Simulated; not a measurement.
SiF: competing structures

Method: DFT PBE, scalar-relativistic, plane waves, PAW. Settings: cutoff 420 eV, Γ-centred meshes spaced at most about 0.3 Å⁻¹, and about 0.25 Å⁻¹ or finer for metals (2π included), Gaussian smearing. No spin polarisation.

The zero of energy is the elements' standard structures at the same level (F₂ as a molecule); no fitted shifts are applied.

All energies are static (0 K, no zero-point motion). Only the structures computed here compete, so a lower one can exist. Weakly bound directions are ill-defined at this level, which has no dispersion term (Pmma, P2_13, Cmcm), and this can change margins and order among such cells. In P-6m2, R-3m, Pm-3m at 15.3 Å³/atom, Pm-3m at 13.9 Å³/atom, Fm-3m and others an odd number of electrons in the primitive cell allows no gap without spin; a larger cell or a magnetic state could open one.

Invented guesses were relaxed alike, and ends that match in structure were merged. ΔE counts from the first row. Coordination counts F atoms around Si (those within 1.25 times the shortest such distance or 1.15 times the sum of covalent radii; the shortest distance is added where it is long for a bond). The ends were matched against large subsets of the Crystallography Open Database and the Materials Project, so a missing match doesn't prove that a structure is unreported.

| # | reached from | type and space group | atoms | Å³/atom | coordination | ΔE (meV/atom) | gap on mesh (eV) | in databases |
| --- | --- | --- | --- | --- | --- | --- | --- | --- |
| 1 | CdAu type (Pmma) | Pmma (No. 51) | 4 | 17.2 | Si 2 | 0 | 0.00 | no match |
| 2 | BeAu type (P2_13) | P2_13 (No. 198) | 8 | 16.0 | Si 1 | 173 | 0.00 | no match |
| 3 | CrC type (P-6m2) | P-6m2 (No. 187) | 2 | 12.2 | Si 6 from 2.5 Å | 438 | 0.00 | no match |
| 4 | close-packed anion layers stacked A, repeated with a shift to B | R-3m (No. 166) | 2 | 12.1 | Si 6 from 2.5 Å | 451 | 0.00 | no match |
| 5 | TbGa type (Cmcm) | Cmcm (No. 63) | 4 | 15.7 | Si 4 from 2.3 Å | 461 | 0.00 | no match |
| 6 | random cell | Pm-3m (No. 221) | 6 | 15.3 | Si 4 from 2.3 Å | 561 | 0.00 | no match |
| 7 | close-packed anion layers stacked ABAC | P6_3/mmc (No. 194) | 8 | 14.1 | Si 7 from 2.4 Å | 627 | 0.00 | no match |
| 8 | random cell | caesium chloride, Pm-3m (No. 221) | 2 | 13.9 | Si 8 from 2.6 Å | 955 | 0.00 | no match |
| 9 | SnSe type (Fm-3m) | rock salt, Fm-3m (No. 225) | 2 | 16.0 | Si 6 from 2.5 Å | 982 | 0.00 | no match |
| 10 | AlSb type (F-43m) | zinc blende, F-43m (No. 216) | 2 | 18.7 | Si 4 from 2.3 Å | 1053 | 0.00 | no match |

The lowest: Space group Pmma (No. 51), orthorhombic, a = 4.821 Å, b = 2.527 Å, c = 5.634 Å. Si is surrounded by 2 F at 1.90 Å and 4 Si at 2.44–2.53 Å; F is surrounded by 2 Si at 1.90 Å. Its energy over the elements is −1.22 eV/atom. It lies below the elements, which doesn't yet make it stable against other compounds or structures. An observed structure of this formula, if there is one, may be missing.

```
Si F
1.0
     4.82126    0.00000    0.00000
     0.00000    2.52699    0.00000
     0.00000    0.00000    5.63389
Si F
2 2
Direct
  0.25000 0.50000 0.96761
  0.75000 0.50000 0.03239
  0.25000 0.00000 0.71474
  0.75000 0.00000 0.28525
```

The second: Space group P2_13 (No. 198), cubic, a = 5.044 Å. Si has 1 F at 1.68 Å; F has 1 Si at 1.68 Å. Counting F atoms around Si, the first has Si 2 and the second has Si 1. The first holds Si–Si nets (shortest 2.44 Å); in the second the shortest Si–Si distance is 3.12 Å. Cells relaxed within their symmetry can be saddle points. Some types were kept out of the candidates beforehand, so the set may lack a known form.
